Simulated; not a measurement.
Computed with DFT PBE, scalar-relativistic, plane waves, PAW. Cutoff 420 eV, Γ-centred meshes of about 0.25 Å⁻¹ or finer for metals and 0.3 Å⁻¹ for insulators (2π included), Gaussian smearing. No spin polarisation.

These are static total energies at zero pressure.

Compare these two cells of CdTe₂Pb₃, each relaxed at this level.

A.

```cif
data_structure
_symmetry_space_group_name_H-M 'P4mm'
_symmetry_Int_Tables_number 99
_cell_length_a 4.0963
_cell_length_b 4.0963
_cell_length_c 11.3108
_cell_angle_alpha 90.000
_cell_angle_beta 90.000
_cell_angle_gamma 90.000
_cell_volume 189.79
loop_
_atom_site_label
_atom_site_type_symbol
_atom_site_symmetry_multiplicity
_atom_site_Wyckoff_symbol
_atom_site_fract_x
_atom_site_fract_y
_atom_site_fract_z
_atom_site_occupancy
Cd1 Cd 1 b 0.50000 0.50000 0.17287 1
Te1 Te 1 a 0.00000 0.00000 0.00094 1
Te2 Te 1 b 0.50000 0.50000 0.51351 1
Pb1 Pb 1 a 0.00000 0.00000 0.64033 1
Pb2 Pb 1 a 0.00000 0.00000 0.30267 1
Pb3 Pb 1 b 0.50000 0.50000 0.86968 1
```

B.

```cif
data_structure
_symmetry_space_group_name_H-M 'P-62m'
_symmetry_Int_Tables_number 189
_cell_length_a 7.6308
_cell_length_b 7.6308
_cell_length_c 4.5866
_cell_angle_alpha 90.000
_cell_angle_beta 90.000
_cell_angle_gamma 120.000
_cell_volume 231.29
loop_
_atom_site_label
_atom_site_type_symbol
_atom_site_symmetry_multiplicity
_atom_site_Wyckoff_symbol
_atom_site_fract_x
_atom_site_fract_y
_atom_site_fract_z
_atom_site_occupancy
Cd1 Cd 1 b 0.00000 0.00000 0.50000 1
Te1 Te 2 c 0.33333 0.66667 0.00000 1
Pb1 Pb 3 g 0.41304 0.00000 0.50000 1
```

Question: Which is lower in energy, and by how much?

Answer: A is lower, by 43 meV/atom. A has space group P4mm (No. 99), 31.6 Å³/atom and no gap on its mesh; B has space group P-62m (No. 189), 38.5 Å³/atom and no gap. Counting Te atoms around Cd and Pb (those within 1.25 times the shortest such distance or 1.15 times the sum of covalent radii; a plus sign parts nearer from farther groups; the shortest distance is added where it is long for a bond; a slash parts the counts of unlike sites), A has Cd 4+1 from 3.5 Å, Pb 4/1+4 from 3.4 Å/4+1 and B has Cd 12 from 5.0 Å, Pb 4. In A, Cd is surrounded by 5 Pb at 3.25–3.43 Å, 4 Te at 3.49 Å, 1 Te at 3.85 Å and 4 Cd at 4.10 Å; around Te on its first site lie 5 Pb at 3.25–3.41 Å, 4 Cd at 3.49 Å, 1 Pb at 4.08 Å and 4 Te at 4.10 Å; Pb on its first site has 4 Te at 3.23 Å, 9 Pb at 3.82–4.10 Å and 1 Te at 4.08 Å; 3 more sites not described. In B, Cd has 3 Pb at 3.15 Å; around Te lie 6 Pb at 3.25 Å; Pb is surrounded by 1 Cd at 3.15 Å and 4 Te at 3.25 Å. Both come from trial cells of a structure search, whose lowest cell (C2/m, 33.7 Å³/atom) lies 86 meV/atom below the lower of the two.

Weakly bound directions are ill-defined at this level, which has no dispersion term (P4mm), and this can change margins and order among such cells. Spin–orbit coupling, which can matter for Pb and Te, is left out. Cells relaxed within their symmetry can be saddle points. Some structure types and database cells were kept out of the candidates from the start, so a known form may be missing.

Timing: 3 of the runs behind this (PBE cell relaxation; inputs of 6 atoms) needed 4.5 to 13 min of wall time each, on 1 to 4 threads of Arm Neoverse V1. Launch command of the longest: `dft run input.yaml --threads 1 --pin off --max-ram 2560MiB --backend cpu --events-out ev --progress --plain --runs-dir out`. The hosts were shared, so the times are rough. The program was a development build.
